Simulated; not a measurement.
**Structures of MoC3: which is lowest?**

Plane-wave DFT with scalar-relativistic PAW potentials, cutoff 420 eV, Γ-centred meshes chosen by cell and gap, Gaussian smearing with energies taken to zero width. Every cell was relaxed (cell and atoms) in a run of its own, within the symmetry of its start. Functional: PBE.

Relaxed structures (starts from databases or built by putting these elements on another compound's sites):
A. P6_3/mmc, 8 atoms in the computed cell, a = 3.337 Å, c = 8.179 Å; sites (symmetry × multiplicity) Mo -6m2 × 2, C -6m2 × 2 + 3m. × 4; start: built
B. I4/mmm, 4 atoms in the computed cell, a = 3.010 Å, c = 7.578 Å; sites (symmetry × multiplicity) Mo 4/mmm × 2, C -4m2 × 4 + 4/mmm × 2; start: built
C. Pm-3m, 4 atoms in the computed cell, a = 3.238 Å; sites (symmetry × multiplicity) Mo m-3m × 1, C 4/mm.m × 3; start: built

Task: Rank them by energy. Could pressure change the order?

Result:
| structure | group | E − E(lowest) (meV/atom) | V (Å³/atom) | gap on mesh (eV) |
| --- | --- | --- | --- | --- |
| A | P6_3/mmc | 0.0 | 9.86 | 0.00 |
| B | I4/mmm | 180 | 8.58 | 0.00 |
| C | Pm-3m | 443 | 8.49 | 0.00 |

A is lowest, 180 meV/atom under B. B is denser by 1.28 Å³/atom, so pressure favours it: ΔE/ΔV, with ΔE in eV and 1 eV/Å³ = 160.2 GPa, gives about 23 GPa for equal enthalpy if both cells were rigid; at such pressures compression changes ΔV much, so this is a scale only. Other structures may lie lower than all of these, and vibrations aren't counted.

Cost: 3 timed runs behind this (PBE cell relaxation; inputs of 4 to 8 atoms) took 15 s to 2.3 min of wall time each, on one thread of Arm Neoverse V1 or Intel Xeon Platinum 8375C (Ice Lake). Launch command: `dft run input.yaml --threads 1 --pin off --max-ram 2560MiB --backend cpu --events-out ev --progress --plain --runs-dir out`. The hosts were shared, so the times are rough. The program was a development build.
